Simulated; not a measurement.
Below is a relaxed structure of Al₂Te₃. The cell was found from a structure generator's guess, not taken from experiment.

The calculation used an electronic-structure code, DFT PBE, scalar-relativistic, plane waves, PAW. Cutoff 420 eV, Γ-centred mesh, Gaussian smearing, no spin polarisation.

```cif
data_structure
_symmetry_space_group_name_H-M 'P 1'
_symmetry_Int_Tables_number 1
_cell_length_a 3.9560
_cell_length_b 3.9560
_cell_length_c 10.9714
_cell_angle_alpha 90.000
_cell_angle_beta 90.000
_cell_angle_gamma 120.000
_cell_volume 148.69
loop_
_atom_site_label
_atom_site_type_symbol
_atom_site_fract_x
_atom_site_fract_y
_atom_site_fract_z
_atom_site_occupancy
Al1 Al 0.00000 0.00000 0.90983 1
Al2 Al 0.00000 0.00000 0.54034 1
Te1 Te 0.33333 0.66667 0.04711 1
Te2 Te 0.33333 0.66667 0.71463 1
Te3 Te 0.66667 0.33333 0.40808 1
```

Formation energies are uncorrected and refer to the elements' standard structures at the same level.

Question: Find its symmetry and describe it.

Answer: P3m1 (No. 156). Conventional cell: a = 3.956 Å, c = 10.971 Å. Al on its first site is surrounded by 3 Te at 2.74 Å and 3 Te at 3.13 Å; Al on its second site is surrounded by 3 Te at 2.71 Å and 3 Te at 2.98 Å; around Te on its first site lie 3 Al at 2.74 Å; Te on its second site is surrounded by 6 Al at 2.98–3.13 Å; 1 more site not described.

Question: How far does it lie from the elements in energy?

Answer: −0.22 eV/atom. A negative formation energy is needed for stability but isn't enough: competing phases decide.

Question: Is it a metal?

Answer: Yes, bands cross the Fermi level on the 12×12×4 mesh.

Question: From what recipe could a structure generator have reached it?

Answer: One such recipe: ordered vacancies on the anion sites of cadmium iodide (P3m1, No. 156). Other recipes can lead to the same cell.

The last run used a 12×12×4 mesh (in the run's order of axes) for its 5-atom cell and Gaussian smearing of 0.10 eV. No dispersion correction is applied, so the spacing and binding between layers, chains or molecules are poorly described. These runs have no spin–orbit coupling, which can matter for Te. The reference form of Te is held partly by dispersion forces, which this level lacks. A structure relaxed within its symmetry needn't be a true minimum.

Wall time of the runs with 5 atoms in the input, where recorded: PBE single point, 11 s; PBE cell relaxation (2 runs), 2.4 to 8.9 min each. They ran on one thread of Arm Neoverse N1. Launch command: `dft run input.yaml --threads 1 --pin off --max-ram 2560MiB --backend cpu --events-out ev --progress --plain --runs-dir out`. The times give a sense of scale, and aren't a controlled comparison. The hosts were shared, and the program was a development build.
